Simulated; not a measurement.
# Two states of YCrF6

```xyz
8
Lattice="3.5111 2.0361 2.2751 -3.5031 2.0277 2.2704 -0.0033 -4.0586 2.2680" Properties=species:S:1:pos:R:3 pbc="T T T"
Y    -0.0278   -0.0469    3.4074
F    -2.1967    1.2944    3.2111
F    -0.0366   -2.5446    3.2377
F     2.1856    1.2920    3.2385
F     2.2187   -1.1864    3.6105
F    -2.2313   -1.2579    3.6347
F     0.0714    2.5336    3.6041
Cr    3.4708   -1.9997    4.5518
```

Level: PBE, with U_eff = 6.3 eV on Cr d (all-electron-ortho-atomic projectors); 420 eV; 4×4×4 (shifted by 0, 0, 0.5 steps) mesh; fermi-dirac occupations (width 0.1 eV); the program, fixed geometry.

State A: no moments (no spin polarisation). State B: Cr8 up (collinear spin).

Which state is lower, and how do they differ?

State B is lower by 438.7 meV an atom at zero smearing; in free energy at this smearing B lies -431.1 meV an atom from A.

```
state  free energy (meV/atom)  largest moment in a small sphere (μB)  net moment (μB/cell)  gap on mesh (eV)  pressure (GPa)  largest force (eV/Å)
    A                   431.1                                   0.00                  0.00             metal            11.0                  4.50
    B                     0.0                                   2.23                  3.00              3.65            12.5                  4.87
```

Origin: a cell with some sites substituted, so it need not be a known compound. Caveats: an odd or shifted mesh can miss the band edges, so this level's true gap may be smaller; atoms or cell far from equilibrium; odd electron count without spin polarisation, so a magnetic state may lie lower; the Fermi level lies in a narrow band between gaps, which spin or distortion may split; the k mesh is coarse if the cell is a metal.

Run times: of two timed runs behind this (inputs of 8 atoms), the shorter took 27 s of wall time and the longer 32 s, on one thread (processor not recorded). The program was a development build.
